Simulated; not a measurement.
Theory: DFT PBE, scalar-relativistic, plane waves, PAW. Settings: cutoff 420 eV, Γ-centred meshes spaced at most about 0.3 Å⁻¹, and about 0.25 Å⁻¹ or finer for metals (2π included), Gaussian smearing. No spin polarisation.

Each guess is relaxed in cell and atoms at zero pressure, on a coarse mesh first where it starts far from rest and then on a converged one. The steps can't lower the symmetry of the start, but it can rise. Energies are static (0 K, no zero-point motion).

Two unrelaxed guesses for AsSe3:

A.

Space group Fm-3m (No. 225). a = 8.337 Å, b = 8.337 Å, c = 8.337 Å, α = 90.00°, β = 90.00°, γ = 90.00°
```
atom  site  symmetry       x       y       z
  As    4a      m-3m  0.0000  0.0000  0.0000
  Se    8c      -43m  0.2500  0.7500  0.7500
  Se    4b      m-3m  0.5000  0.0000  0.0000
```

B.

Space group Pm-3m (No. 221). a = 5.124 Å, b = 5.124 Å, c = 5.124 Å, α = 90.00°, β = 90.00°, γ = 90.00°
```tsv
atom	site	symmetry	x	y	z
As	1a	m-3m	0.0000	0.0000	0.0000
Se	3d	4/mm.m	0.0000	0.0000	0.5000
```

Question: Do they relax into the same structure? If not, which is lower?

Answer: No. A ends lower, by 137 meV/atom. A: Fm-3m at 36.2 Å³/atom → Fm-3m (BiF3 (D0_3) type) at 20.1 Å³/atom; B: Pm-3m at 33.6 Å³/atom → Pm-3m (ReO3 type) at 33.1 Å³/atom. Counting Se atoms around As (those within 1.25 times the shortest such distance or 1.15 times the sum of covalent radii; a plus sign parts nearer from farther groups; the shortest distance is added where it is long for a bond), the end of A has As 8+6 from 3.0 Å and the end of B has As 6. End of A. Conventional cell: a = 6.849 Å. As is surrounded by 8 Se at 2.97 Å and 6 Se at 3.42 Å; Se on a site of symmetry -43m is surrounded by 4 As at 2.97 Å, 4 Se at 2.97 Å and 6 Se at 3.42 Å; Se on a site of symmetry m-3m has 8 Se at 2.97 Å and 6 As at 3.42 Å. End of B. Conventional cell: a = 5.095 Å. Around As lie 6 Se at 2.55 Å; Se has 2 As at 2.55 Å.

Ends held by symmetry can be saddle points. Neither end is the lowest form computed: that has space group R-3m (No. 166) and lies 0.52 eV/atom below the better end. Even the lowest of the cells shown lies +0.51 eV/atom against the elements. In Fm-3m, Pm-3m an odd number of electrons in the primitive cell allows no gap without spin; a larger cell or a magnetic state could open one. Some structure types and database cells were kept out of the candidates from the start, so a known form may be missing.
